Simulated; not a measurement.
System: Cs$_{2}$PdBr$_{6}$ (parent space group No. 225, strained and rattled), 9 atoms in the cell.

The calculation used PBE, plane waves, PAW datasets (generated hard set) in a development build.

Cutoff 700 eV; k-mesh 2×2×2 Γ-centred; Fermi–Dirac smearing of 0.15 eV; no spin polarisation; no spin–orbit coupling.

```xyz
9
Lattice="0.0392 5.3609 5.2570 5.2745 0.0869 5.2093 5.2967 5.3355 0.0647" Properties=species:S:1:pos:R:3 pbc="T T T"
Cs    5.0539    5.0089    2.2215
Cs    5.0745    5.0704    7.5253
Pd    7.6931    7.7669   10.1027
Br    4.8597    7.6997    4.8627
Br    5.1323    2.5506    4.8717
Br    7.6833    4.9023    4.8152
Br    2.3516    5.1896    4.8804
Br    2.3657    2.4049    2.0665
Br    7.7116    7.8341    7.7255
```

Forces on the other atoms:

| atom | Fx (eV/Å) | Fy (eV/Å) | Fz (eV/Å) |
| --- | --- | --- | --- |
| Cs1 | -0.100 | 0.093 | 0.024 |
| Cs2 | -0.021 | 0.162 | -0.098 |
| Pd3 | -0.580 | 0.424 | 0.441 |
| Br4 | 0.652 | -0.179 | 0.106 |
| Br5 | -0.060 | -0.232 | -0.035 |
| Br6 | 0.007 | 0.293 | 0.104 |
| Br7 | 0.093 | -0.196 | 0.020 |

Problem. What forces (eV/Å) act on Br9 and Br8, and what is the pressure?

Solution. Br9: (-0.061, -0.208, -1.334); Br8: (0.068, -0.158, 0.773). The pressure is 3.26 GPa.

The stress includes the program's correction for the finite plane-wave basis.

The k-mesh is coarse, so these values belong to this mesh and can lie far from the converged ones.
